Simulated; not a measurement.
Relaxed sheet of SiF (a trial structure of the chair type):

```xyz
4
Lattice="3.9389 0.0000 0.0000 -1.9695 3.4112 0.0000 0.0000 0.0000 32.0000" Properties=species:S:1:pos:R:3 pbc="T T F"
Si    0.0000    2.2741   16.3536
Si    1.9695    1.1371   15.6464
F     0.0000    2.2741   17.9802
F     1.9695    1.1371   14.0198
```

The calculation used an electronic-structure code, DFT PBE+D3(BJ), scalar-relativistic, plane waves, PAW. Settings: cutoff 420 eV, Γ-centred mesh 9×9×1 on the computed 4-atom cell, Gaussian smearing of 0.02 eV; no spin polarisation. The sheet is isolated along c (Coulomb cut-off).

Atoms relax at each strain; stress is positive in compression. Unstrained: gap 0.65 eV, thickness 3.960 Å.

(1) How does it respond to biaxial strain of -4, -2, +2, +4, +7 %?

An odd mesh misses points on the zone edge, so a gap read on it can be too wide. Gaps are read on the k points sampled, so a band crossing between them can be missed.

Answers

(1)
| strain (%) | ΔE (meV/cell) | σxx (N/m) | σyy (N/m) | gap | thickness (Å) |
| --- | --- | --- | --- | --- | --- |
| -4 | 92.7 | 2.98 | 2.98 | 0.31 eV | 4.017 |
| -2 | 22.4 | 1.38 | 1.38 | 0.51 eV | 3.987 |
| +2 | 19.9 | -1.14 | -1.14 | 0.72 eV | 3.939 |
| +4 | 75.4 | -2.03 | -2.03 | 0.72 eV | 3.919 |
| +7 | 206.7 | -2.80 | -2.80 | 0.63 eV | 3.901 |

Wall-clock times with 4 atoms in the input, where recorded: PBE+D3(BJ) relaxation (5 runs), 20 to 24 s each on one thread (processor not recorded); PBE+D3(BJ) cell relaxation, 40 s on one thread of Intel Xeon Platinum 8375C (Ice Lake). The times give a sense of scale, and aren't a controlled comparison. Some hosts were shared, so the times are rough. The program was a development build.
